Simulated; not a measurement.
Input

```yaml
crystal:
  lattice:
    - [0.0, 2.5605538495, 2.5605538495]
    - [2.5605538495, 0.0, 2.5605538495]
    - [2.5605538495, 2.5605538495, 0.0]
  atoms:
    - { symbol: Co, position: [0.125, 0.125, 0.125], spin: -1.777 }
    - { symbol: Co, position: [0.875, 0.875, 0.875], spin: -1.777 }
hamiltonian:
  xc: revpbe
  pseudopotentials:
    kind: paw
    paw:
      Co: "pseudopotentials/Co.paw"
basis:
  ecutwfc: 420
  fft_grid_basis: typed
kpoints:
  mp_grid: { grid: [12, 12, 12], shift: [0, 0, 0] }
magnetization:
  spin_polarized: true
scf:
  occupations: { method: fermi_dirac, width: 0.05 }
  lower_state_search: "off"
output:
  stress: true
```

and its output:

```
Engine: dft, x86_64-unknown-linux-gnu
Pseudopotentials: kind: paw
Pseudopotential: Co, paw, valence charge 17, recommended cutoff 420 eV (normal) 
Functional definition: revPBE
  parameter kappa = 1.245
  parameter beta = 0.06672455060314922
  exchange = pbe_x(kappa = kappa, mu = beta*pi^2/3)
  correlation = pbe_c(beta = beta)
Crystal: 2 atoms, lattice volume = 33.576 Å³
Basis set: ecut = 420 eV, 645 PW (Γ)
Bands: 23, of which v1, the nominal top of the filled ones, is band 17 counted from 1 (16 counted from 0)
Symmetry: 48 space group operations
Space group: Fd-3m (ITA 227), of the structure as read, at distance tolerance 3.2e-5 Å
Magnetic group: BNS 227.128 (UNI 1630), of the structure as read, at distance tolerance 3.2e-5 Å
k-points: 72 of 1728
Non-local potential: Co, projectors of the file, l = 0: 3, l = 1: 2, l = 2: 3, l = 3: 1
PAW form: soft (Blöchl's): semilocal exchange-correlation on the pseudo side does not see the compensation charge
PAW frozen core: Co, regenerated for the run's functional, and the local potential with it (the file was generated under x = pbe(κ = 0.804, μ = 0.2195149727645171), c = pbe(β = 0.06672455060314922))
PAW one-centre angular grid: Co, 590 points (default); XC on 64 Gauss nodes
Initial density: superposition of atomic densities (chi_scale 0.1, normalization cell)
Starting moments: Σ|m| = 3.554 μB on 2 of 2 sites
Initial wavefunctions: pseudopotential atomic-orbital guess
Functional: x = revpbe(κ = 1.245, μ = 0.2195149727645171), c = pbe(β = 0.06672455060314922)
SCF iter   1: F=—  HF=-10256.978082 eV  |F-HF|=—  |Δ(HF+E_count)|=         —  Δρ=6.02e-2 (↑3.13e-2 ↓6.02e-2)  dr2=2.14e0  dr2_m=1.68e-1  M=-3.296 μB ∫|m|=3.316 μB  β_m=1.00  ethr=3.10e-3  ⟨swp⟩=5.6  Hψ=12876  notcnv=0
spin=Collinear: Kerker preconditioning applied to the charge; magnetization (m = ρ↑ − ρ↓) channel mixes plain (no charge-response kernel on spin).
SCF iter   2: F=—  HF=-10256.772375 eV  |F-HF|=—  |Δ(HF+E_count)|=   2.06e-1  Δρ=2.02e-2 (↑1.88e-2 ↓2.02e-2)  dr2=3.83e-1  dr2_m=4.58e-2  M=-3.333 μB ∫|m|=3.474 μB  β_m=1.00  ethr=3.10e-3  ⟨swp⟩=2.4  Hψ=6446  notcnv=0  defer=33
SCF iter   3: F=—  HF=-10256.730068 eV  |F-HF|=—  |Δ(HF+E_count)|=   4.23e-2  Δρ=1.25e-2 (↑1.23e-2 ↓1.25e-2)  dr2=2.12e-1  dr2_m=7.31e-3  M=-3.372 μB ∫|m|=3.558 μB  β_m=1.00  ethr=1.13e-3  ⟨swp⟩=1.5  Hψ=3722  notcnv=0  defer=42
SCF iter   4: F=—  HF=-10256.687936 eV  |F-HF|=—  |Δ(HF+E_count)|=   4.21e-2  Δρ=7.53e-3 (↑7.53e-3 ↓3.71e-3)  dr2=1.07e-2  dr2_m=6.66e-3  M=-3.433 μB ∫|m|=3.636 μB  β_m=1.00  ethr=6.23e-4  ⟨swp⟩=2.5  Hψ=5440  notcnv=0  defer=42
SCF iter   5: F=—  HF=-10256.716854 eV  |F-HF|=—  |Δ(HF+E_count)|=   2.89e-2  Δρ=4.54e-3 (↑4.54e-3 ↓2.50e-3)  dr2=8.95e-3  dr2_m=7.45e-4  M=-3.447 μB ∫|m|=3.665 μB  β_m=1.00  ethr=3.15e-5  ⟨swp⟩=1.7  Hψ=5379  notcnv=0  defer=43
SCF iter   6: F=—  HF=-10256.742687 eV  |F-HF|=—  |Δ(HF+E_count)|=   2.58e-2  Δρ=1.51e-3 (↑8.26e-4 ↓1.51e-3)  dr2=4.14e-4  dr2_m=2.89e-4  M=-3.452 μB ∫|m|=3.682 μB  β_m=0.30  ethr=2.63e-5  ⟨swp⟩=2.0  Hψ=6498  notcnv=0  defer=43
Mixer restart at iter 6: flushing history
spin-set hold released at iteration 6 (site moments contracting): the magnetisation degrees of freedom join the quasi-Newton model from the next iteration; the mixer history was flushed
SCF iter   7: F=—  HF=-10256.755682 eV  |F-HF|=—  |Δ(HF+E_count)|=   1.30e-2  Δρ=1.64e-3 (↑1.26e-3 ↓1.64e-3)  dr2=2.23e-4  dr2_m=5.77e-4  M=-3.458 μB ∫|m|=3.695 μB  β_m=0.65  ethr=1.22e-6  ⟨swp⟩=2.0  Hψ=6034  notcnv=0  defer=43
SCF iter   8: F=—  HF=-10256.770570 eV  |F-HF|=—  |Δ(HF+E_count)|=   1.49e-2  Δρ=2.66e-3 (↑3.46e-4 ↓2.66e-3)  dr2=1.43e-3  dr2_m=5.42e-4  M=-3.476 μB ∫|m|=3.737 μB  β_m=0.75  ethr=6.56e-7  ⟨swp⟩=2.7  Hψ=6543  notcnv=0  defer=43
SCF iter   9: F=—  HF=-10256.770601 eV  |F-HF|=—  |Δ(HF+E_count)|=   3.14e-5  Δρ=1.87e-3 (↑1.87e-3 ↓4.79e-4)  dr2=8.27e-4  dr2_m=1.68e-4  M=-3.481 μB ∫|m|=3.746 μB  β_m=0.70  ethr=6.56e-7  ⟨swp⟩=2.1  Hψ=6238  notcnv=0  defer=43
SCF iter  10: F=—  HF=-10256.770506 eV  |F-HF|=—  |Δ(HF+E_count)|=   9.50e-5  Δρ=7.44e-4 (↑7.44e-4 ↓3.45e-4)  dr2=2.04e-4  dr2_m=1.31e-5  M=-3.482 μB ∫|m|=3.749 μB  β_m=0.85  ethr=6.56e-7  ⟨swp⟩=2.0  Hψ=4551  notcnv=0  defer=43
SCF iter  11: F=—  HF=-10256.770482 eV  |F-HF|=—  |Δ(HF+E_count)|=   2.48e-5  Δρ=1.66e-4 (↑1.66e-4 ↓9.83e-5)  dr2=1.44e-5  dr2_m=3.91e-7  M=-3.481 μB ∫|m|=3.750 μB  β_m=0.80  ethr=6.01e-7  ⟨swp⟩=2.2  Hψ=5008  notcnv=0  defer=43
SCF iter  12: F=—  HF=-10256.770490 eV  |F-HF|=—  |Δ(HF+E_count)|=   7.96e-6  Δρ=2.04e-5 (↑2.04e-5 ↓1.99e-5)  dr2=1.75e-7  dr2_m=1.50e-9  M=-3.481 μB ∫|m|=3.750 μB  β_m=0.90  ethr=4.23e-8  ⟨swp⟩=2.0  Hψ=4599  notcnv=0  defer=43
SCF iter  13: F=-10256.770490 eV  HF=-10256.770490 eV  |F-HF|=1.54e-9  |Δ(HF+E_count)|=   9.99e-8  Δρ=2.50e-6 (↑1.59e-6 ↓2.50e-6)  dr2=1.52e-9  dr2_m=4.18e-10  M=-3.481 μB ∫|m|=3.750 μB  ethr=2.94e-10  ⟨swp⟩=4.0  Hψ=9698  notcnv=0
SCF 1 converged in 13 iterations: F = -10256.770490 eV  dr2 = 1.52e-9
SCF converged after 13 iterations
Magnetization: -3.4813 μB (15.2594 up, 18.7406 down)
Absolute magnetization: 3.7521 μB (∫|ρ↑−ρ↓|, with the PAW one-centre terms)
Spin contamination: 0.0768 ħ² per cell (⟨S²⟩ above its minimum at these occupations)
Per-site moments (μB) at R_I (Å): [(-1.7707754988273128, 0.9147206810878272), (-1.7707754988273121, 0.9147206810878272)]
Free energy (F): -10256.770490 eV
Harris-Foulkes:  -10256.770490 eV  (|F-HF|=1.54e-9)
Internal energy: -10256.754464 eV  (E = F + TS)
E sigma→0 (E₀):  -10256.762477 eV
Entropy (-TS):   -0.016025 eV (-8.013 meV/atom)
Fermi energy:    10.619599 eV
--- Per-component energies (eV) ---
  E_band       = -754.043146
  E_kinetic    = 906.314354
  E_local      = -7504.411620  (includes V_loc(G=0)·N_el)
  E_nonlocal   = 916.751014
  E_hartree    = 3162.206860
  E_xc         = -314.371484
  E_vxc        = -404.769417  (∫ρ·V_xc dr)
  E_paw        = -3045.775960  (= ΣΔE_a)
  E_vpaw       = -992.342711  (= ΣTr[D̂ρ^β])
  E_aug_tail   = 0.000230  (compensation charges beyond the density's cutoff)
  E_ewald      = -4377.401950
  E_core_change = -0.065908  (= ΣΔE_core)
  E_smearing   = -0.016025  (= −TS)
  E_closure    = 0.000000  (closes the sum)
  Σ components = -10256.770490   (vs F -10256.770490, Δ=0.00e0)
--- Stress (GPa, compression-positive) ---
       -0.035470       0.000000       0.000000
        0.000000      -0.035470       0.000000
        0.000000       0.000000      -0.035470
  P = ⅓ Tr σ = -0.0355 GPa (-0.355 kbar)
```

Command:

```sh
dft run input.yaml --threads 2 --pin off --max-ram 5120MiB --backend cpu --events-out ev --progress --plain --runs-dir out
```

On 2 threads of Intel(R) Xeon(R) 6975P-C (Granite Rapids) (shared host) this took about 2 s of wall time and 3.6 s of CPU time.
